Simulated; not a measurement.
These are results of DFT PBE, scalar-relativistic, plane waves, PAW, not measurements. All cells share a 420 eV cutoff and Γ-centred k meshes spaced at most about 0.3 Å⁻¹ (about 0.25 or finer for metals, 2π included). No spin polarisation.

Temperature and zero-point effects are left out.

Compare these two cells of Hg2H2Pd, each relaxed at this level.

1.

```
CELL_PARAMETERS angstrom
-1.58173 1.58173 6.80560
1.58173 -1.58173 6.80560
1.58173 1.58173 -6.80560
ATOMIC_POSITIONS crystal
Hg 0.86389 0.86389 0.00000
Hg 0.13611 0.13611 0.00000
H 0.75000 0.25000 0.50000
H 0.25000 0.75000 0.50000
Pd 0.50000 0.50000 0.00000
```

2.

```
CELL_PARAMETERS angstrom
3.21271 0.00000 0.00000
-1.60635 2.78229 0.00000
0.00000 0.00000 9.05720
ATOMIC_POSITIONS crystal
Hg 0.66667 0.33333 0.76475
Hg 0.33333 0.66667 0.23525
H 0.66667 0.33333 0.57811
H 0.33333 0.66667 0.42189
Pd 0.00000 0.00000 0.00000
```

Question: Which is lower in energy, and by how much?

Answer: Cell 2 is lower, by 111 meV/atom. Cell 1 has space group I4/mmm (No. 139), 13.6 Å³/atom and no gap on its mesh; cell 2 has space group P-3m1 (No. 164), 16.2 Å³/atom and no gap. Counting H atoms around Hg and Pd (those within 1.25 times the shortest such distance or 1.15 times the sum of covalent radii, 1.27 where that leaves under three; the shortest distance is added where it exceeds 1.18 times the sum of covalent radii), cell 1 has Hg 4, Pd 8 from 3.8 Å and cell 2 has Hg 1, Pd 6 from 4.2 Å. Even the lower one lies +0.30 eV/atom against the reference forms of the elements (uncorrected), so neither is stable at this level. In cell 1, around Hg lie 4 H at 2.21 Å and 4 Pd at 2.90 Å; H is surrounded by 4 Hg at 2.21 Å and 4 H at 2.24 Å; around Pd lie 8 Hg at 2.90 Å and 4 Pd at 3.16 Å. In cell 2, Hg is surrounded by 1 H at 1.69 Å and 3 Pd at 2.82 Å; H is surrounded by 1 Hg at 1.69 Å; Pd is surrounded by 6 Hg at 2.82 Å and 6 Pd at 3.21 Å. Both come from invented guesses. The lowest form computed isn't among them: it has space group P-3m1 (No. 164), 15.7 Å³/atom and lies 245 meV/atom below the best shown.

Weakly bound directions are ill-defined at this level, which has no dispersion term (P-3m1), and this can change margins and order among such cells. Spin–orbit coupling, which can matter for Hg, is left out. With hydrogen, zero-point motion can shift such differences by 10 meV/atom or more. Cells relaxed within their symmetry can be saddle points. Some types were kept out of the candidates beforehand, so the set may lack a known form.
